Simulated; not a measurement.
## How far is this In₄Sb₃As from the hull?

Theory: DFT PBE, scalar-relativistic, plane waves, PAW. Settings: cutoff 420 eV, Γ-centred meshes spaced at most about 0.3 Å⁻¹, and about 0.25 Å⁻¹ or finer for metals (2π included), Gaussian smearing. No spin polarisation.

The zero of energy is the elements' standard structures at the same level; no fitted shifts are applied.

Temperature and zero-point effects are left out. For metals, differences of a few meV/atom aren't resolved. These runs have no spin–orbit coupling, which can matter for Sb. The reference form of As is held partly by dispersion forces, which this level lacks.

The competitors are the elements and 9 reference phases of this chemical system (from databases or known types, among them In2Sb, In2SbAs, In3As, In3Sb, In5Sb3, InAs, InSb, InSb3), relaxed at the same level; other known phases may be missing.

The candidate was reached from: Sb and As ordered on zinc blende sites.

```cif
data_structure
_symmetry_space_group_name_H-M 'P-43m'
_symmetry_Int_Tables_number 215
_cell_length_a 6.5262
_cell_length_b 6.5262
_cell_length_c 6.5262
_cell_angle_alpha 90.000
_cell_angle_beta 90.000
_cell_angle_gamma 90.000
_cell_volume 277.96
loop_
_atom_site_label
_atom_site_type_symbol
_atom_site_symmetry_multiplicity
_atom_site_Wyckoff_symbol
_atom_site_fract_x
_atom_site_fract_y
_atom_site_fract_z
_atom_site_occupancy
In1 In 4 e 0.24166 0.75833 0.24166 1
Sb1 Sb 3 c 0.00000 0.50000 0.50000 1
As1 As 1 a 0.00000 0.00000 0.00000 1
```

**Question.** Into what would it decompose?

**Answer.** Its formation energy is -0.142 eV/atom. The lowest competing mixture at this composition is this:

| phase | space group | source | share of atoms | ΔE_f (eV/atom) |
| --- | --- | --- | --- | --- |
| InAs | F-43m (No. 216) | COD | 0.2500 | -0.244 |
| InSb | F-43m (No. 216) | COD | 0.7500 | -0.128 |

The mixture lies at -0.157 eV/atom, and the candidate lies 15 meV/atom above it. The candidate matches no cell in the subsets of the Crystallography Open Database and the Materials Project at hand. That margin is within the range where metastable phases are often made. Checks: no imaginary mode at Γ (other wave vectors untested).
